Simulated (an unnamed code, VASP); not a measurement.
# Cr: VASP beside the unnamed code

```xyz
3
Lattice="3.4413 0.0000 0.0000 -1.7206 2.9802 0.0000 0.0000 0.0000 3.9042" Properties=species:S:1:pos:R:3 pbc="T T T"
Cr    0.7757    0.0000    1.3014
Cr   -0.3878    0.6717    2.6028
Cr    1.3328    2.3085    0.0000
```

Alike in both runs: task relaxation of cell and atoms; functional PBEsol; k mesh 6 × 6 × 4; occupations gaussian, width 0.1 eV; no spin polarisation.

```csv
,VASP,unnamed code
version,VASP 6.6.1,unnamed code
potentials or method,"VASP PAW PBE potentials, release 64 (Cr_pv)","scalar-relativistic, plane waves, PAW"
plane-wave cutoff (eV),600,420
valence electrons in the cell,36,42
```

|  | VASP | unnamed code | unnamed code less VASP |
| --- | --- | --- | --- |
| gap on the k mesh at the Fermi level, each at its own relaxed structure (eV) | none | none | - |
| relaxed volume (Å³/atom) | 11.11 | 11.14 | +0.034 |
| relaxed cell length with the largest relative difference (Å) | 3.929 | 3.935 | +0.0065 |
| energy change over the relaxation (meV/atom) | -1832 | -1735 | +97.7 |

A gap of «none» marks a metal or a gap that the smearing closes. The two sets of potentials don't hold the same shells in valence.

Caveats: the k mesh is coarse (spacing up to 0.40 Å⁻¹), so the values aren't converged; the volume moved by over 15 %; the PAW data sets were made with another functional, which shifts forces and pressure a little (VASP); the run has no spin polarisation. Spin polarisation is off, so any magnetic state and its effect on volume and gap are missing.
